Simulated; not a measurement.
## Structure search for Ta₄Rh

Theory: DFT PBE, scalar-relativistic, plane waves, PAW. Settings: cutoff 420 eV, Γ-centred meshes spaced at most about 0.3 Å⁻¹, and about 0.25 Å⁻¹ or finer for metals (2π included), Gaussian smearing. No spin polarisation.

Energies over the elements count from the elements' standard structures at the same level, with no fitted energy shifts.

Temperature and zero-point effects are left out. The comparison covers the computed candidates alone. Spin–orbit coupling, which can matter for Ta, is left out.

Invented guesses were relaxed alike, and ends that match in structure were merged. ΔE counts from the first row. Coordination counts all near atoms (those within 1.25 times the shortest distance at each site; a plus sign parts nearer from farther groups; a slash parts the counts of unlike sites). The ends were matched against large subsets of the Crystallography Open Database and the Materials Project, so a missing match doesn't prove that a structure is unreported.

```
#        reached from  type and space group  atoms  Å³/atom     coordination  ΔE (meV/atom)  gap on mesh (eV)  in databases
1   Co4H type (P-3m1)       P-3m1 (No. 164)      5     17.7     Ta 12, Rh 12              0              0.00      no match
2   OsCl4 type (Cmmm)         Cmmm (No. 65)      5     19.5   Ta 1+7/8, Rh 8            378              0.00      no match
3  MnGa4 type (Im-3m)       Im-3m (No. 229)      5     21.1     Ta 2+6, Rh 8            806              0.00      no match
4   Ni4N type (Pm-3m)       Pm-3m (No. 221)      5     21.5  Ta 2/12+8, Rh 6           1166              0.00      no match
```

The lowest: Space group P-3m1 (No. 164), trigonal, a = 2.925 Å, c = 11.943 Å. Ta on its first site has 3 Rh at 2.77 Å and 9 Ta at 2.93–3.02 Å; Ta on its second site has 12 Ta at 2.93–3.04 Å; Rh has 6 Ta at 2.77 Å and 6 Rh at 2.93 Å. Its energy over the elements is +0.04 eV/atom. The separate elements lie lower, so it is unstable against them. An observed structure of this formula, if there is one, may be missing.

```cif
data_structure
_symmetry_space_group_name_H-M 'P 1'
_symmetry_Int_Tables_number 1
_cell_length_a 2.9251
_cell_length_b 2.9251
_cell_length_c 11.9427
_cell_angle_alpha 90.000
_cell_angle_beta 90.000
_cell_angle_gamma 120.000
_cell_volume 88.49
loop_
_atom_site_label
_atom_site_type_symbol
_atom_site_fract_x
_atom_site_fract_y
_atom_site_fract_z
_atom_site_occupancy
Ta1 Ta 0.33333 0.66667 0.81610 1
Ta2 Ta 0.33333 0.66667 0.39395 1
Ta3 Ta 0.66667 0.33333 0.18390 1
Ta4 Ta 0.66667 0.33333 0.60605 1
Rh1 Rh 0.00000 0.00000 0.00000 1
```

The second: Space group Cmmm (No. 65), orthorhombic, a = 7.719 Å, b = 9.104 Å, c = 2.773 Å. Ta on a site of symmetry 2mm has 1 Rh at 2.49 Å, 3 Ta at 2.75–2.77 Å, 4 Ta at 2.98 Å and 4 Ta at 3.66 Å; Ta on a site of symmetry m2m is surrounded by 2 Rh at 2.69 Å, 2 Ta at 2.77 Å, 4 Ta at 2.98 Å, 4 Ta at 3.66 Å and 2 Ta at 3.86 Å; around Rh lie 2 Ta at 2.49 Å, 4 Ta at 2.69 Å and 2 Rh at 2.77 Å. Counting all near atoms, the first has Ta 12, Rh 12 and the second has Ta 1+7/8, Rh 8. Cells relaxed within their symmetry can be saddle points.

```yaml
crystal:
  lattice:
    - [3.85956, -4.55180, 0.00000]
    - [3.85956, 4.55180, 0.00000]
    - [0.00000, 0.00000, 2.77307]
  atoms:
    - { symbol: Ta, position: [0.32208, 0.32208, 0.00000] }
    - { symbol: Ta, position: [0.25321, 0.74679, 0.50000] }
    - { symbol: Ta, position: [0.74679, 0.25321, 0.50000] }
    - { symbol: Ta, position: [0.67792, 0.67792, 0.00000] }
    - { symbol: Rh, position: [0.00000, 0.00000, 0.00000] }
```

Some candidate types were left out of the draw beforehand, so a known form may be missing.
